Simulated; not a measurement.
Run on LuP: DFT, PBE, all-electron LAPW, Dirac equation with spin-orbit coupling. This run: spin-orbit coupling on.

The cell comes from a relaxation on PAW files under the same functional, begun from a database entry that needn't be the ground state.

Command: `dft run input.yaml --threads 1 --pin off --max-ram 2048MiB --backend cpu --events-out ev --progress --plain --runs-dir out` It took 5.1 min on 1 thread of Arm Neoverse V1 (shared host), peak memory 0.81 GiB.

```yaml
crystal:
  lattice:
    - [0.0, 2.7626695854, 2.7626695854]
    - [2.7626695854, 0.0, 2.7626695854]
    - [2.7626695854, 2.7626695854, 0.0]
  atoms:
    - { symbol: Lu, position: [0.0, 0.0, 0.0] }
    - { symbol: P, position: [0.5, 0.5, 0.5] }
kpoints:
  mp_grid: { grid: [13, 13, 13] }
  band_path:
    path:
      - [0.0, 0.0, 0.0]
      - [0.5, 0.0, 0.5]
      - [0.625, 0.25, 0.625]
      - [0.375, 0.375, 0.75]
      - [0.0, 0.0, 0.0]
      - [0.5, 0.5, 0.5]
      - [0.5, 0.25, 0.75]
      - [0.5, 0.0, 0.5]
    npoints: 8
scf:
  occupations: { method: fermi_dirac, width: 0.05 }
hamiltonian:
  xc: pbe
  pseudopotentials: { kind: all_electron, lapw: { basis_error: 0.0005 } }
output:
  forces: true
  stress: true
  eigenvalues: true
magnetization:
  noncollinear: true
  spin_orbit: true
```

Output:

```
LAPW: plane waves up to 7.737 Å⁻¹, error target 5.0e-4 eV per atom; Dirac's equation on spinors; P in spheres of 1.172 Å, 13 of its electrons in bands; Lu in spheres of 1.591 Å, 35 of its electrons in bands (how accurate: hamiltonian.pseudopotentials.lapw.basis_error, Limitations)
Engine: dft
Pseudopotentials: kind: all_electron
Pseudopotential: Lu, LAPW, valence charge 35, lapw/all_electron/dirac/gaussian/Lu, Dirac's equation, gaussian nucleus
Pseudopotential: P, LAPW, valence charge 13, lapw/all_electron/dirac/gaussian/P, Dirac's equation, gaussian nucleus
Functional definition: PBE
  parameter kappa = 0.804
  parameter beta = 0.06672455060314922
  exchange = pbe_x(kappa = kappa, mu = beta*pi^2/3)
  correlation = pbe_c(beta = beta)
non-collinear run that drives no moment, with spin-orbit: no starting moment large enough to seed its density (crystal.atoms[].spin), no starting occupations that ask for one, no magnetisation constraint and no magnetic field, so the semilocal B_xc is pinned to zero
Crystal: 2 atoms, lattice volume = 42.171 Å³
Basis set: ecut = 228.06489280798345 eV, 331 PW (Γ), exchange–correlation at level 2
Bands: 58, of which v1, the nominal top of the filled ones, is band 48 counted from 1 (47 counted from 0)
Symmetry: 48 space group operations + 48 with time reversal
Magnetic group: BNS 225.117 (UNI 1619), of the structure as read, at distance tolerance 3.5e-5 Å
k-points: 84 of 2197
Non-local potential: Lu, projectors of the file, none
Non-local potential: P, projectors of the file, none
Initial density: superposition of atomic densities (chi_scale 0.1, normalization cell, long waves kept (reshape's long-wave potential 0.00 eV rms))
Initial wavefunctions: plane waves of lowest kinetic energy (no species holds an atomic orbital)
Functional: x = pbe(κ = 0.804, μ = 0.2195149727645171), c = pbe(β = 0.06672455060314922)
iter 1 solved again at ethr=2.87e-3 eV; its pass at ethr=1.00e-1 eV (dr2=1.38e0 eV) is discarded
SCF iter   1: F=—  HF=-406039.725249 eV  |F-HF|=—  |Δ(HF+E_count)|=         —  Δρ=4.08e-2  dr2=1.38e0  dr2_m=0.00e0 (ungated)  ethr=2.87e-3  |M|=0.00e0 ∫|m|=0.00e0 μB  β_m=0.30  ⟨swp⟩=2.0  Hψ=30786  notcnv=0
preconditioner: auto → Kerker (q_TF=auto, 2.788 Å⁻¹)  [metal: Δε(μ)=0.025 eV  Ē_g=12.770 eV  σ=0.050 eV  W_gap=0.13  n_scr=14 (ndim 8)  ℏωp=30.3 eV  f_vac=0.000  D(μ)=0.12/eV (n_scr^D=0)]
spin=Noncollinear: Kerker preconditioning applied to the charge; magnetization (m_x, m_y, m_z) channels mix plain (no charge-response kernel on spin).
SCF iter   2: F=—  HF=-406039.418178 eV  |F-HF|=—  |Δ(HF+E_count)|=   3.07e-1  Δρ=2.93e-2  dr2=7.12e-1  dr2_m=0.00e0 (ungated)  ethr=2.87e-3  |M|=0.00e0 ∫|m|=0.00e0 μB  β_m=0.42  ⟨swp⟩=2.0  Hψ=14282  notcnv=0
SCF iter   3: F=—  HF=-406039.304665 eV  |F-HF|=—  |Δ(HF+E_count)|=   1.14e-1  Δρ=1.73e-2  dr2=2.52e-1  dr2_m=0.00e0 (ungated)  ethr=1.48e-3  |M|=0.00e0 ∫|m|=0.00e0 μB  β_m=0.40  ⟨swp⟩=2.0  Hψ=15092  notcnv=0
SCF iter   4: F=—  HF=-406039.241914 eV  |F-HF|=—  |Δ(HF+E_count)|=   6.28e-2  Δρ=9.03e-3  dr2=6.52e-2  dr2_m=0.00e0 (ungated)  ethr=5.24e-4  |M|=0.00e0 ∫|m|=0.00e0 μB  β_m=0.70  ⟨swp⟩=2.0  Hψ=14152  notcnv=0
iter 5 solved again at ethr=2.00e-6 eV; its pass at ethr=1.36e-4 eV (dr2=9.59e-4 eV) is discarded
SCF iter   5: F=—  HF=-406039.246447 eV  |F-HF|=—  |Δ(HF+E_count)|=         —  Δρ=1.37e-3  dr2=9.57e-4  dr2_m=0.00e0 (ungated)  ethr=2.00e-6  |M|=0.00e0 ∫|m|=0.00e0 μB  β_m=0.75  ⟨swp⟩=2.0  Hψ=24922  notcnv=0
the basis was enlarged: its passes take 30.8 MiB over the memory plan, 1 of 1 planned eigensolver slots
SCF iter   6: F=—  HF=-406039.246637 eV  |F-HF|=—  |Δ(HF+E_count)|=   1.90e-4  Δρ=6.41e-4  dr2=2.34e-4  dr2_m=0.00e0 (ungated)  ethr=1.99e-6  |M|=0.00e0 ∫|m|=0.00e0 μB  β_m=0.87  ⟨swp⟩=2.1  Hψ=14320  notcnv=0
SCF iter   7: F=—  HF=-406039.246663 eV  |F-HF|=—  |Δ(HF+E_count)|=   2.53e-5  Δρ=1.82e-4  dr2=2.29e-5  dr2_m=0.00e0 (ungated)  ethr=4.88e-7  |M|=0.00e0 ∫|m|=0.00e0 μB  β_m=0.94  ⟨swp⟩=2.6  Hψ=14426  notcnv=0
SCF iter   8: F=—  HF=-406039.246663 eV  |F-HF|=—  |Δ(HF+E_count)|=   3.12e-7  Δρ=5.82e-5  dr2=1.92e-6  dr2_m=0.00e0 (ungated)  ethr=4.76e-8  |M|=0.00e0 ∫|m|=0.00e0 μB  β_m=0.97  ⟨swp⟩=2.0  Hψ=14292  notcnv=0
SCF iter   9: F=—  HF=-406039.246664 eV  |F-HF|=—  |Δ(HF+E_count)|=   6.04e-7  Δρ=1.83e-5  dr2=1.60e-7  dr2_m=0.00e0 (ungated)  ethr=3.99e-9  |M|=0.00e0 ∫|m|=0.00e0 μB  β_m=0.98  ⟨swp⟩=2.7  Hψ=14490  notcnv=0
SCF iter  10: F=-406039.246664 eV  HF=-406039.246664 eV  |F-HF|=4.37e-9  |Δ(HF+E_count)|=   1.24e-7  Δρ=4.29e-6  dr2=1.02e-8  dr2_m=0.00e0 (ungated)  ethr=3.34e-10  |M|=0.00e0 ∫|m|=0.00e0 μB  ⟨swp⟩=3.0  Hψ=14976  notcnv=0
SCF 1 converged in 10 iterations: F = -406039.246664 eV  dr2 = 1.02e-8
NSCF: frozen V_eff on 57 k-points
SCF converged after 10 iterations
Magnetization: |M| = 0.0000 μB,  M = (+0.0000, +0.0000, +0.0000) μB
Absolute magnetization: 0.0000 μB (∫|m|)
  site 0: m = (+0.0000, +0.0000, +0.0000) μB, |m| = 0.0000 μB  (R = 1.59 Å)
  site 1: m = (+0.0000, +0.0000, +0.0000) μB, |m| = 0.0000 μB  (R = 1.17 Å)
Free energy (F): -406039.246664 eV
Harris-Foulkes:  -406039.246664 eV  (|F-HF|=4.37e-9)
Internal energy: -406039.244873 eV  (E = F + TS)
E sigma→0 (E₀):  -406039.245769 eV
Entropy (-TS):   -0.001790 eV (-0.895 meV/atom)
Fermi energy:    13.881827 eV
--- Per-component energies (eV) ---
  E_band       = -2603.245147
  E_kinetic    = 451437.285363
  E_xc         = -8859.115616
  E_electrostatic = -848617.414621  (all electrons and nuclei)
  E_smearing   = -0.001790  (= −TS)
  E_closure    = 0.000000  (closes the sum)
  E_atoms      = -406026.179545  (free atoms, spherical and without spin; not in F)
  Σ components = -406039.246664   (vs F -406039.246664, Δ=0.00e0)
  Basis errors (estimates in eV, not in F): energy 1.8e-4 per atom: plane waves 1.6e-4 (8.6e-5 summed), levels above the bands 6.7e-41, relativity 5.1e-9, radial functions 2.0e-5, core shells 2.8e-7; eigenvalues (radial functions only) 7.3e-7; not estimated: angular momenta, meshes, grids; target (lapw.basis_error) 5.0e-4; muffin-tin radii P 1.172 Å, Lu 1.591 Å
--- Forces (eV/Å), atoms counted from 1 ---
  atom   1  Lu     0.00000000    -0.00000000     0.00000000
  atom   2  P      0.00000000     0.00000000     0.00000000
  max |Σ_I F_I| component: 1.95e-29 eV/Å
--- Stress (GPa, compression-positive) ---
       -0.323716       0.000000       0.000000
        0.000000      -0.323716      -0.000000
        0.000000      -0.000000      -0.323716
  P = ⅓ Tr σ = -0.3237 GPa (-3.237 kbar)
--- Band table (eV; the first three rows and the last of 84) ---
  k-point 0: bands = ["-178.3784", "-178.3784", "-178.3784", "-178.3784", "-168.4793", "-168.4793", "-168.4734", "-168.4734", "-168.4734", "-168.4734", "-153.2292", "-153.2292", "-104.3111", "-104.3111", "-103.3958", "-103.3958", "-103.3958", "-103.3958", "-41.7220", "-41.7220", "-17.4034", "-17.4034", "-10.5292", "-10.5292", "-10.5292", "-10.5292", "2.7875", "2.7875", "8.6090", "8.6090", "8.6090", "8.6090", "8.6426", "8.6426", "10.0502", "10.0502", "10.1442", "10.1442", "10.1442", "10.1442", "10.1562", "10.1562", "14.3181", "14.3181", "14.4998", "14.4998", "14.4998", "14.4998", "15.4177", "15.4177", "15.4177", "15.4177", "15.5958", "15.5958", "16.3459", "16.3459", "16.3459", "16.3459"]
  k-point 1: bands = ["-178.3784", "-178.3784", "-178.3784", "-178.3784", "-168.4793", "-168.4793", "-168.4734", "-168.4734", "-168.4734", "-168.4734", "-153.2292", "-153.2292", "-104.3111", "-104.3111", "-103.3958", "-103.3958", "-103.3957", "-103.3957", "-41.7217", "-41.7217", "-17.4056", "-17.4056", "-10.5394", "-10.5394", "-10.5306", "-10.5306", "2.8711", "2.8711", "8.6089", "8.6089", "8.6102", "8.6102", "8.6424", "8.6424", "10.0508", "10.0508", "10.1423", "10.1423", "10.1436", "10.1436", "10.1562", "10.1562", "13.7546", "13.7546", "14.0154", "14.0154", "14.0620", "14.0620", "15.6172", "15.6172", "15.6273", "15.6273", "15.8233", "15.8233", "16.7961", "16.7961", "16.7996", "16.7996"]
  k-point 2: bands = ["-178.3784", "-178.3784", "-178.3784", "-178.3784", "-168.4793", "-168.4793", "-168.4734", "-168.4734", "-168.4734", "-168.4734", "-153.2292", "-153.2292", "-104.3111", "-104.3111", "-103.3957", "-103.3957", "-103.3957", "-103.3957", "-41.7208", "-41.7208", "-17.4115", "-17.4115", "-10.5673", "-10.5673", "-10.5346", "-10.5346", "3.1138", "3.1138", "8.6089", "8.6089", "8.6139", "8.6139", "8.6418", "8.6418", "10.0509", "10.0509", "10.1372", "10.1372", "10.1428", "10.1428", "10.1569", "10.1569", "12.6401", "12.6401", "13.3602", "13.3602", "13.3748", "13.3748", "15.9070", "15.9070", "15.9888", "15.9888", "16.1011", "16.1011", "17.7658", "17.7658", "17.7915", "17.7915"]
  k-point 83: bands = ["-178.3784", "-178.3784", "-178.3784", "-178.3784", "-168.4793", "-168.4793", "-168.4734", "-168.4734", "-168.4734", "-168.4734", "-153.2292", "-153.2292", "-104.3111", "-104.3111", "-103.3957", "-103.3957", "-103.3957", "-103.3957", "-41.7148", "-41.7148", "-17.4513", "-17.4513", "-10.6727", "-10.6727", "-10.6320", "-10.6320", "4.5748", "4.5748", "8.6238", "8.6238", "8.6409", "8.6409", "8.6439", "8.6439", "10.0815", "10.0815", "10.1519", "10.1519", "10.1587", "10.1587", "10.1639", "10.1639", "10.8256", "10.8256", "11.2767", "11.2767", "11.5319", "11.5319", "16.7608", "16.7608", "17.2062", "17.2062", "17.8127", "17.8127", "19.4761", "19.4761", "19.9033", "19.9033"]
```

Next run (spin-orbit coupling on, cell and atoms relaxed), as changes to the input before:

```diff
   mp_grid: { grid: [13, 13, 13] }
-  band_path:
-    path:
-      - [0.0, 0.0, 0.0]
-      - [0.5, 0.0, 0.5]
-      - [0.625, 0.25, 0.625]
-      - [0.375, 0.375, 0.75]
-      - [0.0, 0.0, 0.0]
-      - [0.5, 0.5, 0.5]
-      - [0.5, 0.25, 0.75]
-      - [0.5, 0.0, 0.5]
-    npoints: 8
 scf:
   eigenvalues: true
+relax:
+  f_tol: 0.005
+  max_steps: 10
+  cell: {}
 magnetization:
```

Results part of the output:

```
basis re-selected at this cell: Δ(F+E_penalty+E_count) = +7.416e-8 eV, ΔP = -0.000 GPa vs the last step (what re-selecting the basis moved, after the strain that the cell walked since its last selection, with what the two solves' SCF thresholds leave and, on support functions, any second-order correction that the steps lacked; it is no measure of the basis error at this ecutwfc). This SCF's stress stands 1.42e-3 GPa from its target on what of the cell is left free (relax.cell.stress_tol is 5.00e-2 GPa) and its largest allowed force component is 1.55e-28 eV/Å (relax.f_tol is 5.00e-3 eV/Å): within both
SCF converged after 2 iterations
Magnetization: |M| = 0.0000 μB,  M = (+0.0000, +0.0000, +0.0000) μB
Absolute magnetization: 0.0000 μB (∫|m|)
  site 0: m = (+0.0000, +0.0000, +0.0000) μB, |m| = 0.0000 μB  (R = 1.54 Å)
  site 1: m = (+0.0000, +0.0000, +0.0000) μB, |m| = 0.0000 μB  (R = 1.14 Å)
Free energy (F): -406039.246796 eV
Harris-Foulkes:  -406039.246796 eV  (|F-HF|=3.49e-9)
Internal energy: -406039.245001 eV  (E = F + TS)
E sigma→0 (E₀):  -406039.245898 eV
Entropy (-TS):   -0.001796 eV (-0.898 meV/atom)
Fermi energy:    13.937907 eV
[... lines left out ...]
  k-point 1: bands = ["-178.3071", "-178.3071", "-178.3071", "-178.3071", "-168.4079", "-168.4079", "-168.4021", "-168.4021", "-168.4021", "-168.4021", "-153.1675", "-153.1675", "-104.2492", "-104.2492", "-103.3339", "-103.3339", "-103.3339", "-103.3339", "-41.6487", "-41.6487", "-17.3330", "-17.3330", "-10.4674", "-10.4674", "-10.4585", "-10.4585", "2.9153", "2.9153", "8.6799", "8.6799", "8.6812", "8.6812", "8.7140", "8.7140", "10.1206", "10.1206", "10.2135", "10.2135", "10.2148", "10.2148", "10.2277", "10.2277", "13.8183", "13.8183", "14.0787", "14.0787", "14.1250", "14.1250", "15.6761", "15.6761", "15.6858", "15.6858", "15.8832", "15.8832", "16.8607", "16.8607", "16.8645", "16.8645"]
  k-point 2: bands = ["-178.3071", "-178.3071", "-178.3071", "-178.3071", "-168.4079", "-168.4079", "-168.4021", "-168.4021", "-168.4021", "-168.4021", "-153.1675", "-153.1675", "-104.2492", "-104.2492", "-103.3339", "-103.3339", "-103.3339", "-103.3339", "-41.6478", "-41.6478", "-17.3390", "-17.3390", "-10.4957", "-10.4957", "-10.4625", "-10.4625", "3.1595", "3.1595", "8.6798", "8.6798", "8.6849", "8.6849", "8.7134", "8.7134", "10.1205", "10.1205", "10.2083", "10.2083", "10.2139", "10.2139", "10.2284", "10.2284", "12.7013", "12.7013", "13.4199", "13.4199", "13.4340", "13.4340", "15.9683", "15.9683", "16.0485", "16.0485", "16.1626", "16.1626", "17.8354", "17.8354", "17.8617", "17.8617"]
  k-point 83: bands = ["-178.3071", "-178.3071", "-178.3071", "-178.3071", "-168.4079", "-168.4079", "-168.4021", "-168.4021", "-168.4021", "-168.4021", "-153.1675", "-153.1675", "-104.2492", "-104.2492", "-103.3339", "-103.3339", "-103.3339", "-103.3339", "-41.6416", "-41.6416", "-17.3794", "-17.3794", "-10.6028", "-10.6028", "-10.5614", "-10.5614", "4.6278", "4.6278", "8.6950", "8.6950", "8.7124", "8.7124", "8.7154", "8.7154", "10.1505", "10.1505", "10.2232", "10.2232", "10.2299", "10.2299", "10.2354", "10.2354", "10.8803", "10.8803", "11.3318", "11.3318", "11.5881", "11.5881", "16.8258", "16.8258", "17.2749", "17.2749", "17.8852", "17.8852", "19.5560", "19.5560", "19.9846", "19.9846"]
--- Relaxed structure (3 steps of the walk, 3 accepted, 1 SCFs on fresh bases) ---
  F+E_penalty+E_count = -406039.24679613 eV   max|allowed force component| = 1.546e-28 eV/Å   (the final SCF, on the basis selected at the relaxed cell)
  cell:  # Å, volume = 42.0164 Å³
    - [-4.299220152755653e-35, 2.7592826125732985, 2.7592826125732985]
    - [2.7592826125732985, -3.7896829494660945e-34, 2.7592826125732985]
    - [2.7592826125732985, 2.7592826125732985, -5.732293537007537e-35]
  atoms:
    - { symbol: Lu, position: [-2.8366146451112983e-37, 2.8366146451129496e-37, 1.1006064822974082e-36] }
    - { symbol: P, position: [0.49999999999999994, 0.49999999999999994, 0.49999999999999994] }
```
